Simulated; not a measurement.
Input

```yaml
crystal:
  lattice:
    - [3.2016042996, 0.0, 0.0]
    - [0.0, 3.2016042996, 0.0]
    - [0.0, 0.0, 3.2016042996]
  atoms:
    - { symbol: Pd, position: [0.0, 0.0, 0.0], spin: 0.5 }
    - { symbol: Pd, position: [0.5, 0.5, 0.5], spin: -0.5 }
hamiltonian:
  xc: pbesol
  pseudopotentials:
    kind: paw
    paw:
      Pd: "pseudopotentials/Pd.paw"
basis:
  ecutwfc: 420
  fft_grid_basis: typed
kpoints:
  mp_grid: { grid: [12, 12, 12], shift: [0, 0, 0] }
magnetization:
  spin_polarized: true
scf:
  occupations: { method: fermi_dirac, width: 0.05 }
  lower_state_search: "off"
output:
  stress: true
  write_density: true
  write_potential: true
  elf: true
  volumetric_format: npy
```

Terminal output

```
Warning: the record states the generating functional pbe (its physics header spells it `PBE`), which answers neither for hamiltonian.xc's functional nor for the pbesol family's — results may be inconsistent (PPs are generated against a specific XC)
Engine: dft, aarch64-unknown-linux-gnu
Pseudopotentials: kind: paw
Pseudopotential: Pd, paw, valence charge 18, recommended cutoff 420 eV (normal) 
Functional definition: PBEsol
  exchange = pbesol_x
  correlation = pbesol_c
Crystal: 2 atoms, lattice volume = 32.817 Å³
Basis set: ecut = 420 eV, 619 PW (Γ)
Bands: 23, of which v1, the nominal top of the filled ones, is band 18 counted from 1 (17 counted from 0)
Symmetry: 48 space group operations
Space group: Pm-3m (ITA 221), of the structure as read, at distance tolerance 3.2e-5 Å
Magnetic group: BNS 221.97 (UNI 1599), of the structure as read, at distance tolerance 3.2e-5 Å
k-points: 84 of 1728
Non-local potential: Pd, projectors of the file, l = 0: 2, l = 1: 2, l = 2: 2, l = 3: 1
PAW form: soft (Blöchl's): semilocal exchange-correlation on the pseudo side does not see the compensation charge
PAW frozen core: Pd, regenerated for the run's functional, and the local potential with it (the file was generated under x = pbe(κ = 0.804, μ = 0.2195149727645171), c = pbe(β = 0.06672455060314922))
PAW one-centre angular grid: Pd, 590 points (default); XC on 64 Gauss nodes
Initial density: superposition of atomic densities (chi_scale 0.1, normalization cell)
Starting moments: Σ|m| = 1 μB on 2 of 2 sites
Starting magnetic order: antiferromagnet; a translation exchanges its spin sublattices: spin-degenerate at every k-point
Initial wavefunctions: pseudopotential atomic-orbital guess
Functional: x = pbesol(κ = 0.804, μ = 0.12345679012345678), c = pbesol(β = 0.046)
SCF iter   1: F=—  HF=-13815.290959 eV  |F-HF|=—  |Δ(HF+E_count)|=         —  Δρ=8.54e-2 (↑8.54e-2 ↓8.54e-2)  dr2=9.03e0  dr2_m=1.92e-1  M=0.000 μB ∫|m|=0.273 μB  β_m=0.30  ethr=3.10e-3  ⟨swp⟩=5.4  Hψ=8041  notcnv=0
SCF iter   2: F=—  HF=-13813.695667 eV  |F-HF|=—  |Δ(HF+E_count)|=    1.60e0  Δρ=5.01e-2 (↑5.01e-2 ↓5.01e-2)  dr2=2.89e0  dr2_m=1.20e-1  M=0.000 μB ∫|m|=0.202 μB  β_m=0.30  ethr=3.10e-3  ⟨swp⟩=2.1  Hψ=3780  notcnv=0  defer=24
SCF iter   3: F=—  HF=-13812.968514 eV  |F-HF|=—  |Δ(HF+E_count)|=   7.27e-1  Δρ=2.08e-2 (↑2.08e-2 ↓2.08e-2)  dr2=9.67e-2  dr2_m=7.59e-2  M=0.000 μB ∫|m|=0.142 μB  β_m=0.30  ethr=3.10e-3  ⟨swp⟩=2.0  Hψ=3268  notcnv=0  defer=24
SCF iter   4: F=—  HF=-13812.973480 eV  |F-HF|=—  |Δ(HF+E_count)|=   4.97e-3  Δρ=1.24e-2 (↑1.24e-2 ↓1.24e-2)  dr2=3.96e-3  dr2_m=4.54e-2  M=0.000 μB ∫|m|=0.109 μB  β_m=0.30  ethr=2.69e-4  ⟨swp⟩=2.0  Hψ=4339  notcnv=0  defer=30
SCF iter   5: F=—  HF=-13812.978811 eV  |F-HF|=—  |Δ(HF+E_count)|=   5.33e-3  Δρ=9.53e-3 (↑9.53e-3 ↓9.53e-3)  dr2=2.46e-4  dr2_m=2.71e-2  M=0.000 μB ∫|m|=0.084 μB  β_m=0.30  ethr=1.10e-5  ⟨swp⟩=2.0  Hψ=2696  notcnv=0  defer=30
SCF iter   6: F=—  HF=-13812.983224 eV  |F-HF|=—  |Δ(HF+E_count)|=   4.41e-3  Δρ=7.31e-3 (↑7.31e-3 ↓7.31e-3)  dr2=5.16e-5  dr2_m=1.61e-2  M=0.000 μB ∫|m|=0.065 μB  β_m=0.30  ethr=6.84e-7  ⟨swp⟩=2.0  Hψ=3407  notcnv=0  defer=30
...
SCF 1 converged in 13 iterations: F = -13812.988191 eV  dr2 = 3.91e-13
SCF converged after 13 iterations
Magnetization: 0.0000 μB (18.0000 up, 18.0000 down)
Absolute magnetization: 0.0000 μB (∫|ρ↑−ρ↓|, with the PAW one-centre terms)
Spin contamination: 0.0000 ħ² per cell (⟨S²⟩ above its minimum at these occupations)
Per-site moments (μB) at R_I (Å): [(1.4269946908880381e-7, 1.1437266457316226), (-1.4269946908880381e-7, 1.1437266457316226)]
Free energy (F): -13812.988191 eV
Harris-Foulkes:  -13812.988191 eV  (|F-HF|=7.28e-12)
Internal energy: -13812.961550 eV  (E = F + TS)
E sigma→0 (E₀):  -13812.974870 eV
Entropy (-TS):   -0.026641 eV (-13.321 meV/atom)
Fermi energy:    16.962250 eV
--- Per-component energies (eV) ---
  E_band       = -361.217668
  E_kinetic    = 1022.631423
  E_local      = -3794.473376  (includes V_loc(G=0)·N_el)
  E_nonlocal   = 439.398056
  E_hartree    = 1524.803661
  E_xc         = -332.893490
  E_vxc        = -419.034853  (∫ρ·V_xc dr)
  E_paw        = -7369.820260  (= ΣΔE_a)
  E_vpaw       = -659.346683  (= ΣTr[D̂ρ^β])
  E_aug_tail   = 0.000393  (compensation charges beyond the density's cutoff)
  E_ewald      = -5303.213006
  E_core_change = 0.605048  (= ΣΔE_core)
  E_smearing   = -0.026641  (= −TS)
  E_closure    = 0.000000  (closes the sum)
  Σ components = -13812.988191   (vs F -13812.988191, Δ=0.00e0)
--- Stress (GPa, compression-positive) ---
      -16.396743       0.000000       0.000000
        0.000000     -16.396743      -0.000000
        0.000000       0.000000     -16.396743
  P = ⅓ Tr σ = -16.3967 GPa (-163.967 kbar)
--- Band table (eV; the first three rows and the last of 168) ---
  k-point 0 ↑: bands = ["-66.7585", "-66.6929", "-32.5553", "-32.5553", "-32.5553", "-32.3406", "-32.3406", "-32.3406", "10.5139", "12.5247", "12.5247", "14.4424", "14.4424", "14.4424", "16.1678", "16.1678", "17.1442", "17.1442", "17.1442", "25.7107", "25.7107", "25.7107", "32.7607"]
  k-point 1 ↑: bands = ["-66.7573", "-66.6939", "-32.5543", "-32.5515", "-32.5515", "-32.3470", "-32.3441", "-32.3441", "10.6365", "12.5785", "12.5971", "14.4455", "14.4455", "14.4830", "16.0962", "16.1952", "17.0097", "17.0097", "17.0916", "25.0141", "25.9907", "25.9907", "32.9381"]
  k-point 2 ↑: bands = ["-66.7537", "-66.6968", "-32.5508", "-32.5403", "-32.5403", "-32.3650", "-32.3544", "-32.3544", "10.9945", "12.7376", "12.7993", "14.4606", "14.4606", "14.6030", "15.8885", "16.2750", "16.6602", "16.6602", "16.9389", "23.4877", "26.7742", "26.7742", "32.7933"]
  k-point 83 ↓: bands = ["-66.7197", "-66.7197", "-32.4809", "-32.4809", "-32.4809", "-32.4809", "-32.4809", "-32.4809", "13.9036", "13.9036", "13.9036", "13.9036", "13.9036", "13.9036", "16.3990", "16.3990", "16.3990", "16.3990", "24.9667", "24.9667", "25.8178", "25.8178", "25.8178"]
```

The PBEsol equation of state behind this (2 atoms in its input) took 3.3 s (wall time) on 2 threads (processor not recorded). The program was a development build.
